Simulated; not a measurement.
ScBi (rocksalt structure)

Computed with an electronic-structure code (plane waves, PAW, 420 eV cutoff): PBE, scalar-relativistic, no spin polarisation, Γ-centred 10×10×10 mesh, 0.05 eV Gaussian smearing; PAW files: the program's generated set soft_2.

Space group Fm-3m (No. 225). a = 6.030 Å, b = 6.030 Å, c = 6.030 Å, α = 90.00°, β = 90.00°, γ = 90.00°
```json
{"atom": "Sc", "site": "4b", "symmetry": "m-3m", "x": "0.5000", "y": "0.0000", "z": "0.0000"}
{"atom": "Bi", "site": "4a", "symmetry": "m-3m", "x": "0.0000", "y": "0.0000", "z": "0.0000"}
```

This is a trial structure made by placing the elements on a prototype's sites, so it needn't be the stable form.

Task: Which orbitals carry the states at the Fermi level, and how many states are there?

Result: Within 0.1 eV of it: Sc 3d 73 %, Bi 6p 26 % (shares among the projected shells; no valence p shell of Sc is among them). The density of states at the Fermi level is about 0.39 states/eV per cell, averaged over 0.3 eV.

Density of states (tetrahedra, averaged over 0.3 eV; states/eV per cell of 2 atoms; energy in eV from the Fermi level; projections on Löwdin-orthogonalised atomic orbitals, summed over sites):

```
    E  total  Sc 3d  Bi 6p  Sc 4s  Bi 6s  Sc 3p
-4.60    0.1    0.0    0.0    0.0    0.0    0.0
-4.30    0.4    0.1    0.3    0.1    0.0    0.0
-4.00    0.8    0.1    0.5    0.1    0.0    0.0
-3.70    1.8    0.2    1.2    0.2    0.0    0.0
-3.40    2.1    0.2    1.6    0.2    0.0    0.0
-3.10    0.6    0.1    0.4    0.1    0.0    0.0
-2.80    0.9    0.2    0.7    0.0    0.0    0.0
-2.50    1.2    0.3    0.9    0.0    0.0    0.0
-2.20    1.4    0.4    0.9    0.0    0.0    0.0
-1.90    1.8    0.6    1.2    0.0    0.0    0.0
-1.60    4.0    1.6    2.3    0.0    0.0    0.0
-1.30    2.3    0.9    1.4    0.0    0.0    0.0
-1.00    1.3    0.5    0.8    0.0    0.0    0.0
-0.70    0.6    0.3    0.3    0.0    0.0    0.0
-0.40    0.4    0.2    0.2    0.0    0.0    0.0
-0.10    0.4    0.2    0.1    0.0    0.0    0.0
 0.20    0.5    0.4    0.1    0.0    0.0    0.0
 0.50    0.9    0.8    0.1    0.0    0.0    0.0
 0.80    1.8    1.6    0.1    0.0    0.0    0.0
 1.10    2.9    2.6    0.1    0.1    0.0    0.0
 1.40    5.6    5.2    0.2    0.1    0.1    0.0
 1.70    7.2    6.2    0.3    0.5    0.1    0.0
 2.00    3.1    2.5    0.3    0.1    0.0    0.0
 2.30    3.2    2.2    0.6    0.2    0.1    0.0
 2.60    2.2    1.4    0.5    0.1    0.1    0.0
 2.90    1.8    1.0    0.5    0.1    0.1    0.0
 3.20    1.6    0.7    0.4    0.1    0.0    0.0
 3.50    1.1    0.4    0.3    0.1    0.0    0.0
 3.80    1.0    0.3    0.3    0.1    0.0    0.0
 4.10    0.9    0.2    0.2    0.2    0.0    0.0
 4.40    0.8    0.1    0.2    0.2    0.0    0.0
 4.70    1.3    0.2    0.2    0.2    0.0    0.0
 5.00    1.4    0.2    0.3    0.2    0.0    0.0
```

Formal charges Sc³⁺, Bi³⁻ balance and leave closed shells on every ion, yet the run finds no gap: the anions' valence bands overlap the cations' empty bands by 1.1 eV on the mesh. A better functional would shrink the overlap, but with one this large it would likely leave a semimetal or metal.

These numbers lack spin–orbit coupling.

Timing: the PBE single point behind this (2 atoms in its input) needed 11 s on 2 threads of Arm Neoverse V1, with a peak memory of 0.37 GiB. Command: `dft run input.yaml --threads 2 --pin off --max-ram 2662MiB --backend cpu --events-out ev --progress --plain --runs-dir out`. The host was shared with other jobs. The program was a development build.
